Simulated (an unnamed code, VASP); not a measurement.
One calculation of TiTe, two programs

```
Ti Te
1.0
     0.00000    3.05007    3.05007
     3.05007    0.00000    3.05007
     3.05007    3.05007    0.00000
Ti Te
1 1
Direct
  0.50000 0.50000 0.50000
  0.00000 0.00000 0.00000
```

The cell comes from a database or a generator and needn't be the stable form of this composition.

Alike in both runs: task single point; functional r2SCAN; k mesh 8 × 8 × 8; occupations fermi-dirac, width 0.05 eV; no spin polarisation; Hubbard terms Ti d U = 6 eV.

|  | VASP | unnamed code |
| --- | --- | --- |
| version | VASP 6.6.1 | unnamed code |
| potentials or method | VASP PAW PBE potentials, release 64 (Ti_sv, Te) | unnamed-code PAW |
| plane-wave cutoff (eV) | 520 | 500 |
| valence electrons in the cell | 18 | 28 |

VASP gave:

* gap on the k mesh at the Fermi level (eV): none
* pressure (GPa): -8.7

Q: Estimate the unnamed code's values.

A: gap on the k mesh at the Fermi level (eV): none; pressure (GPa): -6.3.

The programs project onto different local orbitals, so the same U acts differently. A gap of «none» marks a metal or a gap that the smearing closes. The two sets of potentials don't hold the same shells in valence.

Caveats: U without spin polarisation on a metal has little footing; the U is typed as a test and isn't derived for this compound; the PAW data sets were made with another functional, which shifts forces and pressure a little (VASP); the PAW data sets come from PBE, with cores solved anew for the run's functional, which leaves a small shift of forces and pressure (unnamed code). The runs have no spin-orbit coupling, so splittings on Te are missing.

Time and hardware:

- unnamed code: 5.3 s of wall time on 2 threads of an Arm Neoverse V1, started by `dft run input.yaml --threads 2 --pin off --max-ram 5632MiB --backend cpu --events-out ev --progress --plain --runs-dir out`.

Each time is that of a single run on a shared host, so it is rough. A run may also have computed things that aren't shown. The unnamed code was a development build.
